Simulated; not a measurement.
**RuN (rocksalt): one cell under locks on the spin (series 3)**

Aim: hold or release the moments of RuN (rocksalt) in several ways at one fixed cell, and compare the energies. Cell and atoms stay fixed. The cell was built by placing the elements on the sites of a structure type; the runs don't test whether it is the stable form.

Method: DFT LDA+U (U_eff = 2 eV on Ru d), plane waves, PAW.

## Step 1: Starting point

The structure is cubic, space group Fm-3m (No. 225). Conventional cell: a = 4.510 Å, b = 4.510 Å, c = 4.510 Å, α = 90.00°, β = 90.00°, γ = 90.00°. Ru (site symmetry m-3m) is surrounded by 6 N at 2.25 Å. N (site symmetry m-3m) has 6 Ru at 2.25 Å in its first shell of neighbours.

Coordinates:

```cif
data_structure
_symmetry_space_group_name_H-M 'Fm-3m'
_symmetry_Int_Tables_number 225
_cell_length_a 4.5097
_cell_length_b 4.5097
_cell_length_c 4.5097
_cell_angle_alpha 90.000
_cell_angle_beta 90.000
_cell_angle_gamma 90.000
_cell_volume 91.71
loop_
_atom_site_label
_atom_site_type_symbol
_atom_site_symmetry_multiplicity
_atom_site_Wyckoff_symbol
_atom_site_fract_x
_atom_site_fract_y
_atom_site_fract_z
_atom_site_occupancy
Ru1 Ru 4 b 0.50000 0.00000 0.00000 1
N1 N 4 a 0.00000 0.00000 0.00000 1
```

The runs: site moments held (series factor 0.3; the input gives the size); total moment locked at zero, no site moments, 0.00 μB per cell; total moment locked, 2.50 μB per cell.

An earlier series on this cell reached its lowest free state from «total moment held at first, then free, 2.50 μB per cell», perhaps among other starts.

## Step 2: Site moments held (series factor 0.3; the input gives the size)

Input file input.yaml:

```yaml
crystal:
  lattice:
    - [0.0, 2.25483487, 2.25483487]
    - [2.25483487, 0.0, 2.25483487]
    - [2.25483487, 2.25483487, 0.0]
  atoms:
    - { symbol: Ru, position: [0.5, 0.5, 0.5], spin: 0.25 }
    - { symbol: "N", position: [0.0, 0.0, 0.0] }
basis:
  ecutwfc: 420
  ecutrho_ratio: 4
kpoints:
  mp_grid: { grid: [7, 7, 7] }
hamiltonian:
  xc: lda
  hubbard: { sites: [{ site: 0, l: d, u_eff: 2.0 }] }
scf:
  occupations: { method: gaussian, width: 0.05 }
  lower_state_search: "off"
  max_iter: 150
output:
  forces: true
  stress: true
  eigenvalues: true
  populations: true
  hubbard: { sites: [{ site: 0, l: d }] }
magnetization:
  spin_polarized: true
  spin_locking: { lock_spins: true }
```

The lock stays on to the end, so the result is a constrained state unless its moments die out.

Command:

```console
> dft run input.yaml --threads 2 --pin off --max-ram 3072MiB --backend cpu --events-out ev --progress --plain --runs-dir out
```

The program printed:

```text
Warning: output.stress: scf.convergence.dr2_threshold = 1e-7 eV (the SCF's general default) is looser than the 2e-10 eV advised for a printed stress (1e-10 eV for each atom of the cell: 2). What an SCF threshold leaves in a stress goes as its square root, and in the free energy as the threshold itself, and one threshold admits the most on a small cell: of the crystals measured, under no hybrid functional and no lock of the moments, on runs that ended without the residual-converged pass, on stresses that held no estimate of that error, the worst erred by over 100 MPa in a component at 1e-7 eV an atom and by under 5 at 1e-10. Set scf.convergence.dr2_threshold to 2e-10 eV or tighter. The threshold is an SCF's pass mark: one that does not reach it within its budget of iterations ends unconverged, or closes short of it on a stop that the run arms, and scf.convergence.dr2_threshold's page says what that costs each kind of run
Warning: output.stress: the lock of the moments that magnetization.spin_locking holds to the close lets an SCF meet its threshold on dr2 anywhere within the lock's freeze window, and the stress can move with the moments there: no threshold on dr2 bounds that. The window is the square root of the freeze energy over magnetization.spin_locking.lambda. Set magnetization.spin_locking.freeze_energy_tol to 1e-7 of magnetization.spin_locking.lambda or tighter (1e-7 eV at magnetization.spin_locking.lambda's default), and hold the SCF's own gates tight with it: the threshold on dr2 and, on a non-collinear run, whose gate on the magnetisation can be let go, scf.convergence.magnetization_residual_energy_tol, under 2e-7 eV over the cell's volume in cubic angstroms (a run under these bars is not thereby shown to hold its stress)
Warning: RAYON_NUM_THREADS=2 ignored (pool sized by the plan → 2); use --threads N
Ru: projections on atomic orbitals take those of the free atom [Ar 3d10] 4s2 4p6 4d7 5s1, of charge +0.00 (hamiltonian.pseudopotentials.projection_atoms); the dataset's partial waves leave at most 8.1e-6 of an orbital's norm unspanned inside its sphere
N: projections on atomic orbitals take those of the free atom [He] 2s2 2p3, of charge +0.00 (hamiltonian.pseudopotentials.projection_atoms); the dataset's partial waves leave at most 9.3e-9 of an orbital's norm unspanned inside its sphere
Engine: dft, x86_64-unknown-linux-gnu
Pseudopotentials: kind: paw
Pseudopotential: Ru, paw, valence charge 16, recommended cutoff 420 eV (normal), Ru.paw
Pseudopotential: N, paw, valence charge 5, recommended cutoff 420 eV (normal), N.paw
Functional definition: SPW92
  exchange = slater_x
  correlation = pw_c
Crystal: 2 atoms, lattice volume = 22.928 Å³
Basis set: ecut = 420 eV, 459 PW (Γ)
Bands: 15, of which v1, the nominal top of the filled ones, is band 11 counted from 1 (10 counted from 0)
Symmetry: 48 space group operations
Space group: Fm-3m (ITA 225), of the structure as read, at distance tolerance 2.8e-5 Å
Magnetic group: BNS 225.116 (UNI 1618), of the structure as read, at distance tolerance 2.8e-5 Å
k-points: 20 of 343
Non-local potential: Ru, projectors of the file, l = 0: 3, l = 1: 2, l = 2: 2, l = 3: 1
Non-local potential: N, projectors of the file, l = 0: 2, l = 1: 2, l = 2: 1
PAW form: soft (Blöchl's): semilocal exchange-correlation on the pseudo side does not see the compensation charge
PAW frozen core: Ru, regenerated for the run's functional, and the local potential with it (the file was generated under x = pbe(κ = 0.804, μ = 0.2195149727645171), c = pbe(β = 0.06672455060314922))
PAW frozen core: N, regenerated for the run's functional, and the local potential with it (the file was generated under x = pbe(κ = 0.804, μ = 0.2195149727645171), c = pbe(β = 0.06672455060314922))
PAW one-centre angular grid: Ru, 590 points (default); XC on 64 Gauss nodes
PAW one-centre angular grid: N, 110 points (default); XC on 64 Gauss nodes
Initial density: superposition of atomic densities (chi_scale 0.1, normalization cell, long waves kept (reshape's long-wave potential 0.00 eV rms))
Starting moments: Σ|m| = 0.25 μB on 1 of 2 sites
Initial wavefunctions: pseudopotential atomic-orbital guess
Functional: x = slater, c = lda
SCF iter   1: F=-6126.511087 eV  HF=-6128.264588 eV  |F-HF|=1.75e0  |Δ(HF+E_count)|=         —  Δρ=6.33e-2 (↑5.56e-2 ↓6.33e-2)  dr2=2.56e0  dr2_m=9.63e-2  M=0.752 μB ∫|m|=0.752 μB  β_m=0.30  ethr=3.10e-3  ⟨swp⟩=5.0  Hψ=2792  notcnv=0
preconditioner: auto → none  [metal: Δε(μ)=0.006 eV  Ē_g=10.222 eV  σ=0.050 eV  W_gap=0.07  n_scr=8 (ndim 8)  ℏωp=28.0 eV  f_vac=0.000  D(μ)=6.51/eV (n_scr^D=136)]
SCF iter   2: F=-6127.074710 eV  HF=-6128.184246 eV  |F-HF|=1.11e0  |Δ(HF+E_count)|=   8.03e-2  Δρ=4.61e-2 (↑4.44e-2 ↓4.61e-2)  dr2=1.43e0  dr2_m=5.49e-3  M=0.417 μB ∫|m|=0.417 μB  β_m=0.26  ethr=3.10e-3  ⟨swp⟩=2.8  Hψ=1376  notcnv=0  defer=9
SCF iter   3: F=-6128.088682 eV  HF=-6128.020294 eV  |F-HF|=6.84e-2  |Δ(HF+E_count)|=   1.64e-1  Δρ=2.97e-2 (↑2.97e-2 ↓2.28e-2)  dr2=1.42e-1  dr2_m=1.31e-2  M=0.554 μB ∫|m|=0.554 μB  β_m=0.36  ethr=3.10e-3  ⟨swp⟩=2.0  Hψ=1079  notcnv=0  defer=9
SCF iter   4: F=-6128.134805 eV  HF=-6128.117953 eV  |F-HF|=1.69e-2  |Δ(HF+E_count)|=   9.77e-2  Δρ=1.19e-2 (↑1.19e-2 ↓7.54e-3)  dr2=1.15e-2  dr2_m=5.17e-3  M=0.572 μB ∫|m|=0.577 μB  β_m=0.48  ethr=6.78e-4  ⟨swp⟩=2.3  Hψ=898  notcnv=0  defer=6
SCF iter   5: F=-6128.143198 eV  HF=-6128.142227 eV  |F-HF|=9.72e-4  |Δ(HF+E_count)|=   2.43e-2  Δρ=3.31e-3 (↑3.31e-3 ↓2.84e-3)  dr2=2.33e-4  dr2_m=1.92e-3  M=0.600 μB ∫|m|=0.614 μB  β_m=0.74  ethr=5.50e-5  ⟨swp⟩=2.1  Hψ=1071  notcnv=0  defer=4
SCF iter   6: F=-6128.142009 eV  HF=-6128.142158 eV  |F-HF|=1.50e-4  |Δ(HF+E_count)|=   6.83e-5  Δρ=1.64e-3 (↑1.64e-3 ↓1.10e-3)  dr2=3.85e-4  dr2_m=3.19e-4  M=0.612 μB ∫|m|=0.631 μB  β_m=0.73  ethr=1.11e-6  ⟨swp⟩=2.0  Hψ=1069  notcnv=0  defer=3
SCF iter   7: F=-6128.142973 eV  HF=-6128.142957 eV  |F-HF|=1.58e-5  |Δ(HF+E_count)|=   7.99e-4  Δρ=3.72e-4 (↑3.72e-4 ↓2.11e-4)  dr2=4.18e-6  dr2_m=1.41e-5  M=0.615 μB ∫|m|=0.638 μB  β_m=0.79  ethr=1.11e-6  ⟨swp⟩=2.0  Hψ=970  notcnv=0  defer=3
SCF iter   8: F=-6128.142865 eV  HF=-6128.142864 eV  |F-HF|=5.01e-7  |Δ(HF+E_count)|=   9.30e-5  Δρ=1.03e-4 (↑5.40e-5 ↓1.03e-4)  dr2=9.43e-7  dr2_m=1.21e-6  M=0.617 μB ∫|m|=0.641 μB  β_m=0.90  ethr=1.99e-8  ⟨swp⟩=2.0  Hψ=1028  notcnv=0  defer=3
SCF iter   9: F=-6128.142929 eV  HF=-6128.142929 eV  |F-HF|=7.21e-8  |Δ(HF+E_count)|=   6.46e-5  Δρ=2.58e-5 (↑2.58e-5 ↓2.56e-5)  dr2=1.62e-7  dr2_m=8.47e-8  M=0.617 μB ∫|m|=0.641 μB  β_m=0.83  ethr=4.49e-9  ⟨swp⟩=2.3  Hψ=1011  notcnv=0  defer=3
SCF iter  10: F=-6128.142917 eV  HF=-6128.142917 eV  |F-HF|=2.63e-9  |Δ(HF+E_count)|=   1.16e-5  Δρ=4.28e-6 (↑4.01e-6 ↓4.28e-6)  dr2=6.50e-10  dr2_m=3.29e-9  M=0.617 μB ∫|m|=0.641 μB  ethr=4.76e-10  ⟨swp⟩=4.9  Hψ=2345  notcnv=0
Constraint outer step 1 at iter 10: max|Δm| = 9.86e-2 μB  λ_eff = 1.000 eV/μB²  [c0 t0: gradient δμ = +1.973e-1 eV/μB]
[... 12 lines left out ...]
Constraint outer step 2 at iter 21: max|Δm| = 1.22e-2 μB  λ_eff = 1.000 eV/μB²  [c0 t0: secant δμ = +2.793e-2 eV/μB]
[... 10 lines left out ...]
Constraint outer step 3 at iter 30: max|Δm| = 1.24e-2 μB  λ_eff = 1.000 eV/μB²  [c0 t0: secant δμ = -1.404e-2 eV/μB]
[... 1 line left out ...]
SCF iter  31: F=-6128.118589 eV  HF=-6128.118078 eV  |F-HF|=5.10e-4  |Δ(HF+E_count)|=         —  Δρ=2.22e-3 (↑2.05e-3 ↓2.22e-3)  dr2=3.83e-5  dr2_m=9.52e-4  M=0.504 μB ∫|m|=0.529 μB  β_m=0.65  ethr=3.04e-11  ⟨swp⟩=4.0  Hψ=1685  notcnv=0
SCF iter  32: F=-6128.123232 eV  HF=-6128.122960 eV  |F-HF|=2.72e-4  |Δ(HF+E_count)|=   4.88e-3  Δρ=3.61e-3 (↑2.76e-3 ↓3.61e-3)  dr2=9.08e-4  dr2_m=2.01e-3  M=0.424 μB ∫|m|=0.458 μB  β_m=0.39  ethr=1.82e-7  ⟨swp⟩=2.2  Hψ=1017  notcnv=0  recentre
SCF iter  33: F=-6128.119335 eV  HF=-6128.119461 eV  |F-HF|=1.26e-4  |Δ(HF+E_count)|=   3.50e-3  Δρ=8.41e-4 (↑6.32e-4 ↓8.41e-4)  dr2=1.97e-4  dr2_m=8.14e-5  M=0.483 μB ∫|m|=0.511 μB  β_m=0.31  ethr=1.82e-7  ⟨swp⟩=2.0  Hψ=991  notcnv=0
SCF iter  34: F=-6128.119782 eV  HF=-6128.119776 eV  |F-HF|=6.30e-6  |Δ(HF+E_count)|=   3.15e-4  Δρ=2.08e-4 (↑1.96e-4 ↓2.08e-4)  dr2=3.90e-7  dr2_m=8.48e-6  M=0.476 μB ∫|m|=0.505 μB  β_m=0.66  ethr=1.82e-7  ⟨swp⟩=2.3  Hψ=853  notcnv=0
SCF iter  35: F=-6128.120092 eV  HF=-6128.120091 eV  |F-HF|=1.13e-6  |Δ(HF+E_count)|=   3.15e-4  Δρ=1.03e-4 (↑9.07e-5 ↓1.03e-4)  dr2=2.29e-7  dr2_m=1.93e-6  M=0.478 μB ∫|m|=0.508 μB  β_m=0.61  ethr=1.86e-9  ⟨swp⟩=2.0  Hψ=1036  notcnv=0
SCF iter  36: F=-6128.120349 eV  HF=-6128.120349 eV  |F-HF|=2.61e-7  |Δ(HF+E_count)|=   2.58e-4  Δρ=8.60e-5 (↑7.47e-5 ↓8.60e-5)  dr2=4.21e-7  dr2_m=1.28e-6  M=0.483 μB ∫|m|=0.514 μB  β_m=0.81  ethr=1.09e-9  ⟨swp⟩=2.7  Hψ=1136  notcnv=0
SCF iter  37: F=-6128.120466 eV  HF=-6128.120466 eV  |F-HF|=1.22e-8  |Δ(HF+E_count)|=   1.17e-4  Δρ=1.17e-5 (↑8.99e-6 ↓1.17e-5)  dr2=3.02e-8  dr2_m=1.26e-8  M=0.483 μB ∫|m|=0.514 μB  β_m=0.74  ethr=4.76e-10  ⟨swp⟩=2.9  Hψ=2257  notcnv=0
iter 38 did not close the SCF: its close was put off for a magnetic moment that had not settled (scf_convergence_deferred on its scf_iter line)
SCF iter  38: F=-6128.120444 eV  HF=-6128.120444 eV  |F-HF|=1.50e-9  |Δ(HF+E_count)|=   2.24e-5  Δρ=5.30e-6 (↑4.25e-6 ↓5.30e-6)  dr2=2.03e-9  dr2_m=4.50e-9  M=0.483 μB ∫|m|=0.514 μB  β_m=0.82  ethr=1.44e-10  ⟨swp⟩=2.1  Hψ=1936  notcnv=0
SCF iter  39: F=-6128.120449 eV  HF=-6128.120449 eV  |F-HF|=5.37e-11  |Δ(HF+E_count)|=   5.67e-6  Δρ=1.02e-6 (↑8.43e-7 ↓1.02e-6)  dr2=9.31e-11  dr2_m=1.68e-10  M=0.483 μB ∫|m|=0.514 μB  ethr=9.67e-12  ⟨swp⟩=1.1  Hψ=1493  notcnv=0
SCF 1 converged in 39 iterations: F = -6128.120449 eV  dr2 = 9.31e-11
this state was not tested for a lower state beside it, because a magnetisation constraint still acts at the end of the SCF (magnetization_constraint; see scf.lower_state_search)
SCF converged after 39 iterations
Magnetization: 0.4831 μB (10.7416 up, 10.2584 down)
Absolute magnetization: 0.5171 μB (∫|ρ↑−ρ↓|, with the PAW one-centre terms)
Spin contamination: 0.0097 ħ² per cell (⟨S²⟩ above its minimum at these occupations)
Per-site moments (μB) at R_I (Å): [(0.2503275738976548, 0.9301193838749999), (0.15526101913000145, 0.9301193838749999)]
--- Magnetisation constraints (ε_frz = 1.0e-4 eV) ---
  site  kind      target   achieved (μB)  |Δ|max (μB)  g (eV/μB)  λ_eff  esc  ok   flags
  0     per_site  +0.2500  +0.2503        3.28e-4      +2.12e-1   1.000  0    yes
Free energy (F): -6128.120449 eV
Harris-Foulkes:  -6128.120449 eV  (|F-HF|=5.37e-11)
Internal energy: -6128.112283 eV  (E = F + TS)
E sigma→0 (E₀):  -6128.116366 eV
Entropy (-TS):   -0.008166 eV (-4.083 meV/atom)
Fermi energy:    16.063682 eV
--- Per-component energies (eV) ---
  E_band       = -126.663477
  E_kinetic    = 634.827316
  E_local      = -1646.731621  (includes V_loc(G=0)·N_el)
  E_nonlocal   = 398.298081
  E_hartree    = 521.771425
  E_xc         = -244.076098
  E_vxc        = -308.457681  (∫ρ·V_xc dr)
  E_hubbard    = 1.733216  (on-site DFT+U / exact-exchange correction)
  E_vhub       = -3.419929  (the Hubbard potential's part of the band-sum identity)
  E_paw        = -3459.336256  (= ΣΔE_a)
  E_vpaw       = -244.775619  (= ΣTr[D̂ρ^β])
  E_aug_tail   = -0.000147  (compensation charges beyond the density's cutoff)
  E_constr_dc  = 0.053018  (∫m·b dr)
  E_ewald      = -2335.249932
  E_core_change = 0.651729  (= ΣΔE_core)
  E_smearing   = -0.008166  (= −TS)
  E_closure    = 0.000003  (closes the sum)
  E_penalty    = 0.000066  (constraint; not in F)
  Σ components = -6128.120449   (vs F -6128.120449, Δ=0.00e0)
--- Forces (eV/Å), atoms counted from 1 ---
  atom   1  Ru     0.00000000     0.00000000     0.00000000
  atom   2  N     -0.00000000    -0.00000000     0.00000000
  max |Σ_I F_I| component: 6.97e-29 eV/Å
--- Stress (GPa, compression-positive) ---
      -43.974437      -0.000000      -0.000000
       -0.000000     -43.974437       0.000000
        0.000000      -0.000000     -43.974437
  P = ⅓ Tr σ = -43.9744 GPa (-439.744 kbar)
--- Band table (eV; the first three rows and the last of 40) ---
  k-point 0 ↑: bands = ["-56.2203", "-26.1862", "-26.1862", "-26.1862", "0.2512", "13.3075", "13.3075", "13.3075", "14.2568", "14.2568", "14.2568", "15.0557", "15.0557", "19.4987", "28.9923"]
  k-point 1 ↑: bands = ["-56.2168", "-26.2252", "-26.1908", "-26.1908", "0.5423", "12.0426", "12.5988", "12.5988", "13.8438", "13.8438", "14.6192", "16.7569", "16.7569", "20.5240", "29.2086"]
  k-point 2 ↑: bands = ["-56.2098", "-26.3116", "-26.2010", "-26.2010", "1.2766", "10.0605", "11.3641", "11.3641", "14.5052", "14.5052", "15.2803", "18.7754", "18.7754", "22.0358", "27.9873"]
  k-point 19 ↓: bands = ["-56.4124", "-26.5194", "-26.5102", "-26.4491", "1.9684", "10.5135", "11.0001", "11.3329", "14.9885", "15.4947", "16.1664", "17.2767", "18.3893", "25.9805", "27.0232"]
Occupation matrices written to <dir>
--- Löwdin populations: 2 sites ---
  site symbol       q [e]    m [muB]
     0     Ru     15.3138     0.2965
     1      N      5.6286     0.1864
  spilling = 0.002741 (of n_electrons = 21.000000)
--- Occupation matrices: 1 shell (run DFT+U table (all-electron-ortho-atomic); ε = 1.09e-3) ---
  Ru0 d_4D: site group Oh (m-3m)
  Ru0 d_4D up     Tr n = 3.5891  λ = 0.424 0.424 0.914 0.914 0.914  [2× z2 0.50 (Eg 1.00) Eg(1.00) | 3× xz 0.33 (T2g 1.00) T2g(1.00)]
  Ru0 d_4D dn     Tr n = 3.2972  λ = 0.474 0.474 0.783 0.783 0.783  [2× z2 0.50 (Eg 1.00) Eg(1.00) | 3× xz 0.33 (T2g 1.00) T2g(1.00)]
  Tr n, λ and their labels are of the run-group-symmetrised matrices; stabiliser: 48 of 96 elements of G0×{1,Θ} (closed), max defect 2.4e-15 at τ = 2.3e-4
```

It took 0.97 s on 2 threads of AMD EPYC 9R45 (Zen 5), shared host; peak memory 0.34 GiB.

End state: no gap, pressure -44.0 GPa, moments in spheres Ru 0.25; N 0.16 μB, largest force component 0.00 eV/Å, 48 symmetry operations imposed.

The shells' filling, with natural orbitals sorted by occupation:

| shell | channel | electrons | over 0.8 | 0.2 to 0.8 | under 0.2 |
| --- | --- | --- | --- | --- | --- |
| Ru 4d (atom 1) | up | 3.59 | 3 | 2 | 0 |
| Ru 4d (atom 1) | down | 3.30 | 0 | 5 | 0 |

(Part 1 of 2 ends here.)
